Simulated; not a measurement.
## Lattice vibrations of GeI$_{2}$ at Γ

The calculation used an electronic-structure code, DFT PBEsol, spin-orbit coupling, plane waves, PAW. Settings: 420 eV plane-wave cutoff, Γ-centred 6×6×6 mesh, fixed occupations. Spin–orbit coupling included, no magnetic order. Phonons by linear response, acoustic sum rule imposed.

The cell is fixed (symmetry leaves no force on the atoms) and stands under -0.3 GPa:
```yaml
crystal:
  lattice:
    - [0.00000, 3.70860, 3.70860]
    - [3.70860, 0.00000, 3.70860]
    - [3.70860, 3.70860, 0.00000]
  atoms:
    - { symbol: Ge, position: [0.00000, 0.00000, 0.00000] }
    - { symbol: I, position: [0.25000, 0.25000, 0.25000] }
    - { symbol: I, position: [0.75000, 0.75000, 0.75000] }
```

Its imaginary modes show that this cell, the ideal cubic fluorite prototype, isn't a minimum of the energy. The run warned that the force constants aren't converged on this k mesh, so the frequencies and all that is formed from them are rough.

Optical modes at Γ; i marks an imaginary frequency:
| frequency (meV) | degeneracy | IR intensity of the level ((D/Å)²/amu) |
| --- | --- | --- |
| 6.4i | 3 | 29.04 |
| 11.6 | 3 | 0.00 |

3 of the 6 optical modes are unstable, so the structure is a saddle point of the energy and would distort without enlarging its cell.

Cost: 1 run of about 14 core-minutes, on Intel Xeon Platinum 8375C (Ice Lake) (shared hosts).